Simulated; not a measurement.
The calculation used an electronic-structure code, DFT PBE, scalar-relativistic, plane waves, PAW. Settings: cutoff 420 eV, Γ-centred meshes spaced at most about 0.3 Å⁻¹, and about 0.25 Å⁻¹ or finer for metals (2π included), Gaussian smearing. No spin polarisation.

Each guess is relaxed in cell and atoms at zero pressure, on a coarse mesh first where it starts far from rest and then on a converged one. The steps can't lower the symmetry of the start, but it can rise. Energies are static (0 K, no zero-point motion).

Two unrelaxed guesses for BaSi₄:

A.

```xyz
5
Lattice="4.2591 0.0000 0.0000 0.0000 4.2591 0.0000 0.0000 0.0000 3.7853" Properties=species:S:1:pos:R:3 pbc="T T T"
Ba    2.1295    2.1295    2.8285
Si    0.6927    0.0000    2.7695
Si    3.5663    0.0000    2.7695
Si    0.0000    0.6927    2.7695
Si    0.0000    3.5663    2.7695
```

B.

```xyz
5
Lattice="-1.7441 1.7441 10.4585 1.7441 -1.7441 10.4585 1.7441 1.7441 -10.4585" Properties=species:S:1:pos:R:3 pbc="T T T"
Ba    0.0000    0.0000    0.0000
Si    0.0000    0.0000    8.6222
Si    0.0000    0.0000   16.8338
Si    0.0000    0.0000    4.0832
Si    0.0000    0.0000   12.2948
```

Question: Which guess leads to the lower structure, and by how much?

Answer: B ends lower, by 84 meV/atom. A: P4mm at 13.7 Å³/atom → P4/mmm at 26.8 Å³/atom; B: I4/mmm at 25.4 Å³/atom → I4/mmm at 20.9 Å³/atom. Counting Si atoms around Ba (those within 1.25 times the shortest such distance or 1.15 times the sum of covalent radii, 1.27 where that leaves under three; a plus sign parts nearer from farther groups), the end of A has Ba 16 and the end of B has Ba 2+8. The end of A holds Si–Si nets (shortest 2.20 Å); the end of B holds Si–Si pairs (shortest 2.36 Å). End of A. Conventional cell: a = 5.467 Å, c = 4.488 Å. Ba is surrounded by 16 Si at 3.70 Å; around Si lie 3 Si at 2.20–2.31 Å, 1 Si at 3.27 Å and 4 Ba at 3.70 Å. End of B. Conventional cell: a = 3.661 Å, c = 15.620 Å. Ba is surrounded by 2 Si at 3.07 Å, 8 Si at 3.52 Å and 4 Ba at 3.66 Å; around Si on its first site lie 1 Si at 2.36 Å, 4 Si at 2.68 Å and 4 Ba at 3.52 Å; Si on its second site has 1 Si at 2.36 Å, 4 Si at 2.68 Å, 1 Ba at 3.07 Å and 4 Si at 3.08 Å.

Ends held by symmetry can be saddle points. Even the lowest of the cells shown lies +0.04 eV/atom against the elements. Some types were kept out of the candidates beforehand, so the set may lack a known form.
